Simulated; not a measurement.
Na3Fe2SbO6 single point

input.yaml

```yaml
crystal:
  lattice:
    - [2.698324, 4.67308, 0.000873]
    - [2.674257, -4.659172, 0.005825]
    - [1.789574, 0.007536, -5.53417]
  atoms:
    - { symbol: Sb, position: [0.972547, 0.990616, 0.013316] }
    - { symbol: Fe, position: [0.634523, 0.315293, 0.018435] }
    - { symbol: Fe, position: [0.315038, 0.699888, 0.979871] }
    - { symbol: Na, position: [0.492486, 0.501375, 0.528178] }
    - { symbol: Na, position: [0.822988, 0.134466, 0.477258] }
    - { symbol: Na, position: [0.196585, 0.813193, 0.533518] }
    - { symbol: O, position: [0.661062, 0.965595, 0.229817] }
    - { symbol: O, position: [0.095189, 0.387153, 0.79045] }
    - { symbol: O, position: [0.357441, 0.057658, 0.79576] }
    - { symbol: O, position: [0.896724, 0.61099, 0.204867] }
    - { symbol: O, position: [0.735267, 0.735335, 0.803353] }
    - { symbol: O, position: [0.255352, 0.279321, 0.174249] }
kpoints:
  mp_grid: { grid: [4, 4, 3], shift: [0.5, 0.5, 0.0] }
magnetization:
  spin_polarized: false
scf:
  occupations: { method: fermi_dirac }
  lower_state_search: "off"
  max_iter: 200
hamiltonian:
  pseudopotentials: { kind: paw }
  xc: pbe
basis:
  ecutwfc: 420
  fft_grid_basis: typed
output:
  forces: true
  stress: true
  eigenvalues: true
  populations: true
  elf: true
  write_potential: true
  volumetric_format: npy
  dos:
    e_range: [-12, 8]
    de: 0.05
    projected: { site_lists: { Fe: [Fe], Na: [Na], O: [O], Sb: [Sb] } }
checkpoint:
  read: saved_state
```

The run starts from an earlier solution of this cell. 

Excerpt of what it printed:

```
Free energy (F): -23307.1696 eV
Harris-Foulkes:  -23307.1696 eV  (|F-HF|=5.42e-9)
Internal energy: -23307.0106 eV  (E = F + TS)
E sigma→0 (E₀):  -23307.0901 eV
Entropy (-TS):   -0.1590 eV (-13.246 meV/atom)
Fermi energy:    10.3998 eV
--- Forces (eV/Å), atoms counted from 1 ---
  atom   1  Sb     1.1329     0.8933     2.6668
  atom   2  Fe     0.4685    -0.6795     1.1149
  atom   3  Fe    -1.2535     1.8755    -0.5497
  atom   4  Na    -0.0212     0.5761     0.5162
  atom   5  Na     2.4305    -0.4230    -2.1102
  atom   6  Na    -0.7437    -0.4050     0.7627
  atom   7  O     -3.1858    -2.7435     0.2767
  atom   8  O     -0.4207    -1.8683    -0.5593
  atom   9  O      1.2017     0.8792    -1.2061
  atom  10  O     -0.1567     1.7409     0.2839
  atom  11  O     -0.4228    -0.4638    -0.5838
  atom  12  O      0.9709     0.6183    -0.6120
--- Stress (GPa, compression-positive) ---
       -0.9765       2.4893      -2.0524
        2.4893       1.8605       0.7864
       -2.0524       0.7864       0.6118
  P = ⅓ Tr σ = 0.4986 GPa (4.986 kbar)
```

Origin: a strained cell with displaced atoms, so it need not be a known compound. Caveats: no spin polarisation, so a magnetic state may lie lower; atoms or cell far from equilibrium.

Time and hardware: the run behind this (12 atoms in its input) took 17 s of wall time on 2 threads (processor not recorded). The program was a development build.
